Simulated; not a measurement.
An added F started as a split pair with a F atom in rocksalt LiF, 65 atoms, charge −1

All numbers come from an electronic-structure code (PAW, plane waves, no spin–orbit coupling) at the single k point (¼, ¼, ¼) without its symmetry partners. The atoms were relaxed with PBEsol in a fixed cell; other functionals are single points on those atoms unless said otherwise. The valence top and gap of the host come from its small cell on a dense mesh, with the band extrema sought between the mesh points, lined up by the mean potential, PBEsol gap 9.05 eV, HSE06 (atoms relaxed with HSE06) gap 11.54 eV. The charge correction uses an assumed dielectric constant of 9.0.

Relaxed structure:

```
CELL_PARAMETERS angstrom
8.01519 0.00000 0.00000
0.00000 8.01519 0.00000
0.00000 0.00000 8.01519
ATOMIC_POSITIONS crystal
F 0.24985 0.00101 0.99891
F 0.24974 0.99988 0.49991
F 0.24976 0.49998 0.00001
F 0.17371 0.42357 0.57384
F 0.74995 0.00016 0.99977
F 0.75093 0.00115 0.49980
F 0.75078 0.50008 0.99893
F 0.74965 0.49997 0.49992
F 0.00037 0.25061 0.00291
F 0.97647 0.22684 0.48847
F 0.99574 0.75361 0.99902
F 0.99977 0.75013 0.49989
F 0.50343 0.24601 0.99911
F 0.49992 0.24996 0.49984
F 0.49949 0.74968 0.99607
F 0.52680 0.77694 0.51438
F 0.99587 0.00060 0.24611
F 0.00052 0.99749 0.74926
F 0.99990 0.50019 0.24989
F 0.97779 0.51084 0.77241
F 0.49933 0.00321 0.25025
F 0.50335 0.00117 0.75412
F 0.52501 0.48617 0.22403
F 0.49982 0.49988 0.74976
F 0.24999 0.25011 0.24988
F 0.26070 0.22795 0.77262
F 0.23587 0.77531 0.22378
F 0.24965 0.75005 0.74979
F 0.75034 0.24610 0.24609
F 0.74721 0.25073 0.74929
F 0.75305 0.74956 0.25024
F 0.75098 0.75355 0.75412
F 0.33477 0.58536 0.41756
Li 0.99941 0.00309 0.99692
Li 0.99474 0.99755 0.49929
Li 0.99541 0.50023 0.00234
Li 0.98797 0.50484 0.49493
Li 0.50036 0.99698 0.00276
Li 0.50552 0.00382 0.50014
Li 0.50475 0.50022 0.99638
Li 0.51099 0.49347 0.50624
Li 0.25000 0.24564 0.00243
Li 0.25488 0.23795 0.49476
Li 0.24997 0.75497 0.99628
Li 0.24310 0.76144 0.50652
Li 0.75285 0.24966 0.99692
Li 0.74723 0.24505 0.49932
Li 0.74677 0.75056 0.00278
Li 0.75366 0.75563 0.50013
Li 0.24963 0.00308 0.24406
Li 0.25027 0.99799 0.75511
Li 0.24473 0.49500 0.24045
Li 0.25367 0.50382 0.76022
Li 0.74694 0.99714 0.24925
Li 0.75275 0.00298 0.75032
Li 0.75287 0.49990 0.24416
Li 0.74774 0.50046 0.75501
Li 0.99457 0.24485 0.25168
Li 0.02070 0.27080 0.72777
Li 0.00136 0.75575 0.24353
Li 0.99460 0.74836 0.75559
Li 0.50557 0.25156 0.24352
Li 0.49814 0.24487 0.75562
Li 0.47716 0.72757 0.27432
Li 0.50573 0.75589 0.74809
```

Chemical potentials μ are those of reference phases of the elements at zero temperature by the same functional (the usual solids, diamond for C, grey Sn, and the molecules H2, N2, O2, F2, Cl2, Br2 and S8).

```csv
functional,E(defect) − E(host) − Σ nμ + q·E_VBM (eV),monopole (eV),alignment (eV),formation energy at E_F = VBM (eV),moment (μB),"wall time, shared host"
PBEsol,4.04,0.28,0.05,4.37,0 (no spin),5.8 s on NVIDIA GB300 (relaxation)
```

Problem. Estimate the formation energy and moment that HSE06 (atoms relaxed with HSE06) gives on these atoms.

Solution. 5.87 eV at E_F = VBM (5.55 eV before the monopole term 0.28 eV and the alignment 0.04 eV), moment 0 (no spin).

Problem. How does the monopole term follow by hand for this cubic cell?

Solution. q²·α·e²/(4πε₀)/(2εL) with the Madelung constant α = 2.837 and e²/4πε₀ = 14.40 eV·Å: 1 × 2.837 × 14.40 / (2 × 9.0 × 8.015) = 0.28 eV.

HSE06 (atoms relaxed with HSE06) one-electron levels near the gap (the ten most localised at most), from the host's valence top, not corrected for the charge's images:

```
level (eV)  spin  filling  atoms sharing it  element of the atom with most weight
      2.05  both     2.00               3.3                                     F
```

All elements are taken at their own reference at once; growth conditions shift these energies, within the limits that competing phases set.

One k point and a cell of this size can leave errors of several tenths of an eV in such numbers.
